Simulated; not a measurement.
This guess for ScAl₃N₄ is about to be relaxed.

```yaml
crystal:
  lattice:
    - [3.35122, 0.00000, 0.00000]
    - [0.00000, 3.35122, 0.00000]
    - [0.00000, 0.00000, 9.47868]
  atoms:
    - { symbol: Sc, position: [0.00000, 0.00000, 0.50000] }
    - { symbol: Al, position: [0.00000, 0.00000, 0.00000] }
    - { symbol: Al, position: [0.50000, 0.50000, 0.25000] }
    - { symbol: Al, position: [0.50000, 0.50000, 0.75000] }
    - { symbol: N, position: [0.50000, 0.00000, 0.12500] }
    - { symbol: N, position: [0.00000, 0.50000, 0.37500] }
    - { symbol: N, position: [0.50000, 0.00000, 0.62500] }
    - { symbol: N, position: [0.00000, 0.50000, 0.87500] }
```

The calculation used DFT PBE, scalar-relativistic, plane waves, PAW. Cutoff 420 eV, Gaussian smearing, Γ-centred meshes. Cell and atoms relax first on a coarse mesh and then on a converged one. In between, the cell is made exact in the group found at 0.06 Å. The steps can't lower the symmetry of their start. No spin polarisation.

A guess keeps its type if space group and coordination stay and the shape of the cell changes little (axis ratios within about 15 %, angles within 6°); the volume may change.

Question: Will the relaxed cell still be of the starting type?

Answer: It keeps its type. The symmetry stays P-4m2 (No. 115). The volume per atom shrinks by 12.9 %, from 13.3 to 11.6 Å³. The shortest distance goes from 2.05 Å (Al–N and Sc–N) to 1.92 Å (Al–N). The ratio c/a of the conventional cell changes by a factor of 1.01. Counting neighbours within 15 % of an atom's shortest distance, the start has Al 4, N 4, Sc 4 and the end Al 4, N 4, Sc 4.

The last run used an 8×8×4 mesh (in the run's order of axes) for its 8-atom cell and Gaussian smearing of 0.02 eV. Symmetry constrained the relaxation, so the result can be a saddle point.

Wall-clock times with 8 atoms in the input, where recorded: PBE single point, 2.6 s; PBE cell relaxation (2 runs), 17 to 20 s each. They ran on one thread of Intel Xeon 6975P-C (Granite Rapids). Launch command: `dft run input.yaml --threads 1 --pin off --max-ram 2560MiB --backend cpu --events-out ev --progress --plain --runs-dir out`. The times give a sense of scale, and aren't a controlled comparison. The hosts were shared, and the program was a development build.
